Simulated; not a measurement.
Theory: DFT PBE, scalar-relativistic, plane waves, PAW. Settings: cutoff 420 eV, Γ-centred meshes spaced at most about 0.3 Å⁻¹, and about 0.25 Å⁻¹ or finer for metals (2π included), Gaussian smearing. No spin polarisation.

Each guess is relaxed in cell and atoms at zero pressure, on a coarse mesh first where it starts far from rest and then on a converged one. The steps can't lower the symmetry of the start, but it can rise. Energies are static (0 K, no zero-point motion).

Two unrelaxed guesses for InGaPb3:

A.

```
CELL_PARAMETERS angstrom
4.75606 0.00000 0.00000
0.00000 4.75606 0.00000
0.00000 0.00000 4.94736
ATOMIC_POSITIONS crystal
In 0.50000 0.50000 0.50000
Ga 0.00000 0.00000 0.00000
Pb 0.00000 0.00000 0.50000
Pb 0.50000 0.00000 0.00000
Pb 0.00000 0.50000 0.00000
```

B.

```
CELL_PARAMETERS angstrom
4.94904 0.00000 0.00000
0.00000 4.94904 0.00000
0.00000 0.00000 4.94904
ATOMIC_POSITIONS crystal
In 0.50000 0.50000 0.50000
Ga 0.00000 0.00000 0.00000
Pb 0.00000 0.50000 0.50000
Pb 0.50000 0.00000 0.50000
Pb 0.50000 0.50000 0.00000
```

Question: Do they relax into the same structure? If not, which is lower?

Answer: No. A ends lower, by 234 meV/atom. A: P4/mmm at 22.4 Å³/atom → Pm-3m (antiperovskite type) at 34.7 Å³/atom; B: Pm-3m at 24.2 Å³/atom → Pm-3m (antiperovskite type) at 39.8 Å³/atom. Counting all near atoms (those within 1.25 times the shortest distance at each site; a plus sign parts nearer from farther groups), the end of A has In 12+8, Ga 6, Pb 2 and the end of B has In 6, Ga 12+8, Pb 2. End of A. Conventional cell: a = 5.580 Å. In has 12 Pb at 3.95 Å; around Ga lie 6 Pb at 2.79 Å; around Pb lie 2 Ga at 2.79 Å, 4 In at 3.95 Å and 8 Pb at 3.95 Å. End of B. Conventional cell: a = 5.839 Å. Around In lie 6 Pb at 2.92 Å; Ga is surrounded by 12 Pb at 4.13 Å (long contacts); around Pb lie 2 In at 2.92 Å, 4 Ga at 4.13 Å and 8 Pb at 4.13 Å.

Ends held by symmetry can be saddle points. Neither end is the lowest form computed: that has space group R3m (No. 160) and lies 106 meV/atom below the better end. Even the lowest of the cells shown lies +0.34 eV/atom against the elements. Spin–orbit coupling, which can matter for Pb, is left out. Some types were kept out of the candidates beforehand, so the set may lack a known form.
